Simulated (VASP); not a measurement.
# Au: stacking-fault energies

Au, Fm-3m (no. 225), 6 atoms in the cell. PBE, tilted supercell; PAW potentials Au (PBE set).

Layers: 6; Slip plane: (111); Slip vector: 1/6<112>.

## Input

INCAR.step1:
```
ALGO = Normal ; EDIFF = 1E-7
EDIFFG = -0.005 ; ENCUT = 350
IBRION = 2 ; ISIF = 3
ISMEAR = 1 ; KPAR = 4
LASPH = T ; LCHARG = F
LREAL = F ; LWAVE = F
NELM = 100 ; NSW = 30
PREC = Accurate ; SIGMA = 0.15
```

INCAR.step2:
```
ALGO = Normal ; EDIFF = 1E-6
ENCUT = 370 ; ISMEAR = 1
KPAR = 4 ; LASPH = T
LCHARG = F ; LREAL = F
LWAVE = F ; NCORE = 1
NELM = 100 ; PREC = Accurate
SIGMA = 0.05
```

INCAR.step3, as INCAR.step2 but for:
```
+ EDIFFG = -0.02
+ IBRION = 2
+ NSW = 20
```

KPOINTS.step1:
```
k-points
0
Gamma
  14 14 14
```

KPOINTS.step2:
```
Automatic mesh
0
Gamma
  16 16 3
  0 0 0
```

POSCAR.step1:
```
Au
1.0
    0.0000000000      2.0350000000      2.0350000000
    2.0350000000      0.0000000000      2.0350000000
    2.0350000000      2.0350000000      0.0000000000
Au
1
Direct
    0.0000000000      0.0000000000      0.0000000000
```

POSCAR.step2:
```
Au
1.0
    2.0737778685     -2.0737778685      0.0000000000
    0.0000000000      2.0737778685     -2.0737778685
    8.2951114741      8.2951114741      8.2951114741
Au
6
Direct
    0.3333333330      0.6666666670      0.0833316670
    0.6666666670      0.3333333330      0.2499983330
    0.0000000000      0.0000000000      0.4166650000
    0.3333333330      0.6666666670      0.5833316670
    0.6666666670      0.3333333330      0.7499983330
    0.0000000000      0.0000000000      0.9166650000
```

POSCAR.step3:
```
Au
1.0
    2.0737778685     -2.0737778685      0.0000000000
    0.0000000000      2.0737778685     -2.0737778685
    7.9494818294      8.4679262965      8.4679262965
Au
6
Selective dynamics
Direct
    0.3472219440      0.6736109720      0.0833316670  F F T
    0.7083330560      0.3541665280      0.2499983330  F F T
    0.0694441670      0.0347220830      0.4166650000  F F T
    0.4305552780      0.7152776390      0.5833316670  F F T
    0.7916663890      0.3958331940      0.7499983330  F F T
    0.1527775000      0.0763887500      0.9166650000  F F T
```

POSCAR.step4:
```
Au
1.0
    2.0737778685     -2.0737778685      0.0000000000
    0.0000000000      2.0737778685     -2.0737778685
    7.6038521846      8.6407411189      8.6407411189
Au
6
Selective dynamics
Direct
    0.3611105560      0.6805552780      0.0833316670  F F T
    0.7499994440      0.3749997220      0.2499983330  F F T
    0.1388883330      0.0694441670      0.4166650000  F F T
    0.5277772220      0.7638886110      0.5833316670  F F T
    0.9166661110      0.4583330560      0.7499983330  F F T
    0.3055550000      0.1527775000      0.9166650000  F F T
```

POSCAR.step5:
```
Au
1.0
    2.0737778685     -2.0737778685      0.0000000000
    0.0000000000      2.0737778685     -2.0737778685
    7.2582225399      8.8135559413      8.8135559413
Au
6
Selective dynamics
Direct
    0.3749991670      0.6874995830      0.0833316670  F F T
    0.7916658330      0.3958329170      0.2499983330  F F T
    0.2083325000      0.1041662500      0.4166650000  F F T
    0.6249991670      0.8124995830      0.5833316670  F F T
    0.0416658330      0.5208329170      0.7499983330  F F T
    0.4583325000      0.2291662500      0.9166650000  F F T
```

POSCAR.step6:
```
Au
1.0
    2.0737778685     -2.0737778685      0.0000000000
    0.0000000000      2.0737778685     -2.0737778685
    6.9125928951      8.9863707637      8.9863707637
Au
6
Selective dynamics
Direct
    0.3888877780      0.6944438890      0.0833316670  F F T
    0.8333322220      0.4166661110      0.2499983330  F F T
    0.2777766670      0.1388883330      0.4166650000  F F T
    0.7222211110      0.8611105560      0.5833316670  F F T
    0.1666655560      0.5833327780      0.7499983330  F F T
    0.6111100000      0.3055550000      0.9166650000  F F T
```

Commands (each step's output is kept before the next begins):
```
cat potpaw_PBE.64/Au/POTCAR > POTCAR
cp INCAR.step1 INCAR
cp KPOINTS.step1 KPOINTS
cp POSCAR.step1 POSCAR
mpirun -np 4 vasp_std > vasp.out
rm WAVECAR CHG
cp INCAR.step2 INCAR
cp KPOINTS.step2 KPOINTS
cp POSCAR.step2 POSCAR
mpirun -np 4 vasp_std > vasp.out
rm WAVECAR CHG
cp INCAR.step3 INCAR
cp POSCAR.step3 POSCAR
mpirun -np 4 vasp_std > vasp.out
rm WAVECAR CHG
cp POSCAR.step4 POSCAR
mpirun -np 4 vasp_std > vasp.out
rm WAVECAR CHG
cp POSCAR.step5 POSCAR
mpirun -np 4 vasp_std > vasp.out
rm WAVECAR CHG
cp POSCAR.step6 POSCAR
mpirun -np 4 vasp_std > vasp.out
```

## Result

- Stable fault (mJ/m²): 37
- Highest of the places run (mJ/m²): 86
- Fault area a cell (Å²): 7.449

Energy along the slip:

| Share of the slip vector | mJ/m² |
|---|---|
| 0.00 | 0 |
| 0.25 | 47 |
| 0.50 | 86 |
| 0.75 | 70 |
| 1.00 | 37 |

Limits: the atoms relax along the third lattice vector alone, which leans a little with the slip; the slip tilts the cell and so moves its k mesh: in metals the stable fault's energy is sure to about 30 mJ/m² alone, so a small one isn't resolved.

VASP 6.6.1 took 1501 s on 4 cores (Intel Xeon Platinum 8124M @ 3.00GHz (Skylake/Cascade Lake)), a shared host.
